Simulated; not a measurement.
The system is TePd.

```
Pd Te
1.0
     0.00000    3.31060    3.31060
     3.31060    0.00000    3.31060
     3.31060    3.31060    0.00000
Pd Te
1 1
Direct
  0.00000 0.00000 0.00000
  0.25000 0.25000 0.25000
```

Measurements of this composition are mostly on another form, of space group No. 194.

* Program: an electronic-structure code
* Task: single point
* Functional: PBE
* Potentials or basis: built-in PAW
* Cutoff: 420 eV (not typed: the program's choice for these potentials)
* k mesh: 7 × 7 × 7
* Occupations: fermi-dirac, width 0.05 eV
* Spin: no spin polarisation

On this cell: pressure -9.0 GPa; largest force zero by symmetry; band gap on the k mesh none (metal or under the smearing width).

The same run follows on a disturbed copy (atoms moved at random, drawn with an rms of 0.05 Å):

```
CELL_PARAMETERS angstrom
0.00000 3.31060 3.31060
3.31060 0.00000 3.31060
3.31060 3.31060 0.00000
ATOMIC_POSITIONS crystal
Pd 0.00225 0.99972 0.00133
Te 0.24334 0.24274 0.26456
```

Problem. What does the disturbed cell give?

Solution. The energy (extrapolated to zero smearing) moves by +1.1 meV/atom; pressure -9.0 GPa; largest force 0.089 eV/Å; band gap on the k mesh none (metal or under the smearing width).

Forces on the atoms (eV/Å):
```
Pd   0.034  0.027 -0.078
Te  -0.034 -0.027  0.078
```

Stress tensor (GPa, compression positive):
```
-8.97 -0.08  0.00
-0.08 -8.97  0.02
 0.00  0.02 -8.97
```

Of two timed runs behind this (PBE single point; inputs of 2 atoms), the shorter needed 1.7 s of wall time and the longer 11 s, on one thread of Intel Xeon at 2.3 GHz. Launch command: `dft run input.yaml --threads 1 --pin off --max-ram 3584MiB --backend cpu --events-out ev --progress --plain --runs-dir out`. The hosts were shared, so the times are rough. The program was a development build.
